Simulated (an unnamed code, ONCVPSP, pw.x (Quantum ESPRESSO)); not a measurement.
**Al (Z = 13): does the ONCV potential hold in the solid?**

- Element: aluminium (Al)
- Generator: ONCVPSP 4.0.1.1 (patched build)
- Type: optimised norm-conserving Vanderbilt (ONCV)
- Functional: PBE
- Relativity: scalar-relativistic
- Frozen core: [Ne]
- Valence charge: 3
- Reference configuration: 3s2 (charge +1)
- Partial waves: 3s: rc 1.90 bohr, ncon 4, nbas 7, qcut 3 1/bohr, 3 projectors, debl 3.9 Ha; p scattering state at 0.05 Ha: rc 2.05 bohr, ncon 4, nbas 8, qcut 4 1/bohr, 2 projectors, debl 3.1 Ha; d scattering state at 0.14 Ha: rc 1.60 bohr, ncon 4, nbas 8, qcut 5.8 1/bohr, 2 projectors, debl 0.8 Ha
- Local potential: polynomial inside 1.55 bohr (lpopt 2, dvloc0 0 Ha)
- Core correction: Teter function, fcfact 4.5, rcfact 1.4

Crystal test: bcc Al in pw.x 7.5, no spin, 14³ k-points, Fermi–Dirac smearing 0.01 Ry, cutoffs 65/260 Ry. The reference is all-electron LAPW (unnamed code) with the same functional, mesh and smearing; V0 and B0 come from Birch–Murnaghan fits to the pressures at five volumes. Errors are pseudo minus all-electron; Δ is the rms difference of the E(V) curves that follow from these fits, minima aligned, over ±6 % about the mean V0. Mesh and smearing are coarse, so the numbers serve the comparison and aren't converged zero-temperature values; the lattice is a test structure that the element need not adopt.

All-electron: a0 = 3.237 Å (V0 = 16.96 Å³/atom), B0 = 68.4 GPa.

Q: How far does the potential miss the all-electron equation of state?

A: mean pressure error (GPa): -1.52; a0 (Å): 3.214; a0 error (%): -0.73; B0 error (%): +5.0; Δ (meV/atom): 5.7. This is a poor potential for the solid.

```
V (Å³/atom)  P all-electron (GPa)  P pseudo (GPa)
     16.098                  4.02            2.33
     16.521                  1.91            0.31
     16.945                  0.07           -1.44
     17.369                 -1.53           -2.97
     17.792                 -2.94           -4.29
```

Q: At the middle volume, how do free energy and pressure move when the wave cutoff is lowered (ecutrho kept at four times it)?

A:

```json
{"cutoff (Ry)": "29", "shift of F (meV/atom)": "+12.4", "shift of P (GPa)": "-0.07"}
{"cutoff (Ry)": "39", "shift of F (meV/atom)": "+10.4", "shift of P (GPa)": "-0.04"}
{"cutoff (Ry)": "52", "shift of F (meV/atom)": "+3.7", "shift of P (GPa)": "-0.13"}
```

The run at the middle volume (104 k-points, 6 iterations) took about 18 s on one core of a shared host (Neoverse-N1, 64 threads, 124 GiB, load 60).
